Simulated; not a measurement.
## Structure search: one Sc₂Ga₅As candidate

All numbers below come from DFT PBE, scalar-relativistic, plane waves, PAW. Cutoff 420 eV, Gaussian smearing, Γ-centred meshes. Cell and atoms relax first on a coarse mesh, the cell is then made exact in the group found at 0.06 to 0.08 Å, and last on a converged mesh; the steps can't lower the symmetry of their start. No spin polarisation.

This trial cell of Sc₂Ga₅As was written down by chemical analogy (I4/mmm, No. 139). Its size is a guess.

```xyz
8
Lattice="-2.9550 2.9550 4.1900 2.9550 -2.9550 4.1900 2.9550 2.9550 -4.1900" Properties=species:S:1:pos:R:3 pbc="T T T"
Sc    0.0000    2.9550    0.0000
Sc    2.9550    0.0000    0.0000
Ga    0.0000    0.0000    4.1900
Ga   -1.4775    1.4775    2.0950
Ga    1.4775    1.4775   -2.0950
Ga    1.4775   -1.4775    2.0950
Ga    1.4775    1.4775    2.0950
As    0.0000    0.0000    0.0000
```

Energies over the elements count from the elements' standard structures at the same level, with no fitted energy shifts.

Task: Describe the relaxed structure.

Result: The symmetry stays I4/mmm (No. 139). The volume per atom shrinks by 2.0 %, from 18.3 to 17.9 Å³. The shortest distance goes from 2.96 Å (Sc–As, Sc–Ga and Ga–Ga) to 2.88 Å (Sc–As, Sc–Ga and Ga–Ga). Conventional cell: a = 5.768 Å, c = 8.620 Å. Around Sc lie 10 Ga at 2.88–2.97 Å and 2 As at 2.88 Å; around Ga on a site of symmetry 4/mmm lie 4 Sc at 2.88 Å and 8 Ga at 2.97 Å; Ga on a site of symmetry 2/m has 6 Ga at 2.88–2.97 Å, 2 As at 2.97 Å and 4 Sc at 2.97 Å; around As lie 4 Sc at 2.88 Å and 8 Ga at 2.97 Å.

Space group I4/mmm (No. 139). a = 5.768 Å, b = 5.768 Å, c = 8.620 Å, α = 90.00°, β = 90.00°, γ = 90.00°
```json
{"atom": "Sc", "site": "4c", "symmetry": "mmm.", "x": "0.0000", "y": "0.5000", "z": "0.0000"}
{"atom": "Ga", "site": "2b", "symmetry": "4/mmm", "x": "0.5000", "y": "0.5000", "z": "0.0000"}
{"atom": "Ga", "site": "8f", "symmetry": "..2/m", "x": "0.7500", "y": "0.2500", "z": "0.2500"}
{"atom": "As", "site": "2a", "symmetry": "4/mmm", "x": "0.0000", "y": "0.0000", "z": "0.0000"}
```

Task: How does it come out in energy, and is it a metal?

Result: The energy over the elements is −0.48 eV/atom and the gap on the 8×8×8 mesh of the 8-atom cell is 0 eV (a metal).

The last run used Gaussian smearing of 0.10 eV. The reference form of As is held partly by dispersion forces, which this level lacks. Symmetry constrained the relaxation, so the result can be a saddle point. Another cell of the same search, in P4/nmm, lies 23 meV/atom lower, so this cell isn't the stable form at this level.

Wall-clock times, where recorded: PBE single point (8 atoms), 34 s; PBE cell relaxation (3 runs, 8 to 16 atoms), 63 s to 8 min each. They ran on one thread of Intel Xeon at 2.7 GHz. Launch command: `dft run input.yaml --threads 1 --pin off --max-ram 2560MiB --backend cpu --events-out ev --progress --plain --runs-dir out`. The times give a sense of scale, and aren't a controlled comparison. The hosts were shared, so the times are rough. The program was a development build.
